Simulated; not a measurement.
GaSb built on the zincblende prototype, relaxed with r2SCAN in a plane-wave code: the symmetry is F-43m (No. 216, cubic); a = 6.132 Å in the conventional setting, 28.82 Å³ an atom. Ga has 4 Sb at 2.66 Å; Sb has 4 Ga at 2.66 Å. The cell was then strained (x, y and z are the cube axes), with the atoms relaxed again; stress is positive in compression. Calculated for a static, non-magnetic cell.

- Uniaxial -1.0 % along z, other directions held: r2SCAN's stress changes by +0.88 GPa along the strain and +0.39 GPa across it.
- Isotropic -1.0 % on every length: the pressure changes by +1.73 GPa, and the HSE06 gap (Γ) goes from 0.772 to 1.020 eV.
- Epitaxial strain of -1.0 % in the (001) plane: the free normal strain is +0.83 % and the in-plane stress changes by +0.97 GPa.
- In that film r2SCAN's threefold valence top at Γ splits as 2+1 from the top, by 0.116 eV.
- Uniaxial strain of -0.77 % along [111], atoms relaxed: the xy stress changes by +0.228 GPa.
- That strain splits the valence top at Γ by 0.058 eV (r2SCAN).

Problem. Estimate C₁₁, C₁₂ and the bulk modulus from the uniaxial step.

Solution. With compression positive, C₁₁ ≈ −Δσ∥/ε = (-0.88)/(-0.0100) = 88 GPa and C₁₂ ≈ (-0.39)/(-0.0100) = 39 GPa; B = (C₁₁ + 2C₁₂)/3 = 55 GPa. A one-sided step carries third-order terms: it reads high by some per cent.

Problem. What bulk modulus does the isotropic step give?

Solution. Δ ln V = 3 ln(0.9900) = -0.0302, so B ≈ −ΔP/Δ ln V = 57 GPa, against 55 GPa from C₁₁ and C₁₂; one-sided steps of finite size carry third-order terms.

Problem. Give the volume deformation potential of that gap and its pressure coefficient.

Solution. a_V = ΔE_g/Δ ln V = (+0.248)/(-0.0302) = -8.23 eV; dE_g/dP = −a_V/B = +143 meV/GPa, with HSE06's gap and r2SCAN's modulus.

Problem. What do the film's normal strain and stress say about the elastic constants?

Solution. ε⊥/ε∥ = (+0.0083)/(-0.0100) = -0.83, which linear elasticity sets to −2C₁₂/C₁₁ = -0.89 from the uniaxial step. The biaxial modulus is M = −Δσ/ε∥ = 97 GPa (C₁₁ + C₁₂ − 2C₁₂²/C₁₁ = 92 GPa).

Problem. How much elastic energy does the film store, with 28.82 Å³ an atom?

Solution. u = M ε∥² = −Δσ ε∥ = -0.97 × (-0.0100) = 0.0097 GPa, and 1 GPa Å³ is 6.2415 meV: 1.74 meV an atom. The total energies of the two runs differ by 1.70 meV an atom.

Problem. Extract the shear deformation potential b.

Solution. Without spin-orbit coupling the splitting is 3|b| |ε_zz − ε_xx| = 3|b| × 0.0183, so |b| = 0.116/0.0549 = 2.11 eV.

Problem. Estimate C₄₄.

Solution. A strain ε along [111] has ε_xy = ε/3 = -0.00257, an engineering shear of 2ε/3, so C₄₄ ≈ −Δσ_xy/(2ε/3) = 44 GPa, atoms relaxed.

Problem. Extract the deformation potential d.

Solution. Without spin-orbit coupling the splitting is 3√3 |d| ε_xy = √3 |d| |ε|, so |d| = 0.058/(1.732 × 0.0077) = 4.35 eV.

Spin-orbit coupling is left out, which matters wherever the heavy atoms make up the band edges.

The meshes of the hybrids are coarse, so their gaps aren't converged to the digits shown.

Wall-clock times with 2 atoms in the input: r2SCAN single point (5 runs), 2.6 to 8.9 s each on 2 to 4 threads; HSE06 single point (2 runs), 38 to 47 s each on 2 to 4 threads, plus one NVIDIA H100 GPU for one of the runs. They ran on 2 to 4 threads of AMD EPYC 7R13 (Zen 3) or Arm Neoverse V2 (where recorded), plus one NVIDIA H100 GPU for one of the runs. Each time covers all that its run computed. Some hosts were shared, so the times are rough. The program was a development build.
